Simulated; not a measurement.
**NbP: one input, then a changed one**

The cell was built from the wurtzite type and relaxed in the same program, and has space group P6_3mc; it needn't be a known or the stable phase.

First run: DFT, PBE, all-electron LAPW, scalar-relativistic.

Command: `dft run input.yaml --threads 1 --pin off --max-ram 3072MiB --backend cpu --events-out ev --progress --plain --runs-dir out` The run took about 95 s on 1 thread of a shared machine.

```yaml
crystal:
  lattice:
    - [3.4419331712, 0.0, 0.0]
    - [-1.7209665856, 2.9808015644, 0.0]
    - [0.0, 0.0, 7.6750351891]
  atoms:
    - { symbol: Nb, position: [0.3333333333, 0.6666666667, 0.0304951889] }
    - { symbol: Nb, position: [0.6666666667, 0.3333333333, 0.5304951889] }
    - { symbol: P, position: [0.3333333333, 0.6666666667, 0.3455048111] }
    - { symbol: P, position: [0.6666666667, 0.3333333333, 0.8455048111] }
kpoints:
  mp_grid: { grid: [12, 12, 7] }
  band_path:
    path:
      - [0.0, 0.0, 0.0]
      - [0.5, 0.0, 0.0]
      - [0.3333333333, 0.3333333333, 0.0]
      - [0.0, 0.0, 0.0]
      - [0.0, 0.0, 0.5]
      - [0.5, 0.0, 0.5]
      - [0.3333333333, 0.3333333333, 0.5]
      - [0.0, 0.0, 0.5]
      - [0.5, 0.0, 0.5]
    npoints: 14
scf:
  occupations: { method: fermi_dirac, width: 0.03 }
hamiltonian:
  xc: pbe
  pseudopotentials: { kind: all_electron, lapw: { basis_error: 0.0005 } }
output:
  forces: true
  stress: true
  eigenvalues: true
  populations: true
  dos: { projected: true, de: 0.2, e_range: [-14, 8] }
```

Result: converged; pressure -0.01 GPa; no gap on the k mesh; 10 SCF iterations.

The input is then changed:

```diff
@@ -25,6 +25,8 @@
 scf:
   occupations: { method: fermi_dirac, width: 0.03 }
+  convergence: { dr2_threshold: 1.0e-05 }
+  mixing: { algorithm: msr1, beta: 0.05 }
 hamiltonian:
-  xc: pbe
+  xc: pbesol
   pseudopotentials: { kind: all_electron, lapw: { basis_error: 0.0005 } }
 output:
@@ -33,4 +35,3 @@
   eigenvalues: true
   populations: true
-  dos: { projected: true, de: 0.2, e_range: [-14, 8] }
```

Problem. Predict the outcome of the changed run.

Solution. It converged; pressure -3.98 GPa; largest force 0.048 eV/Å; no gap on the k mesh; 9 SCF iterations.
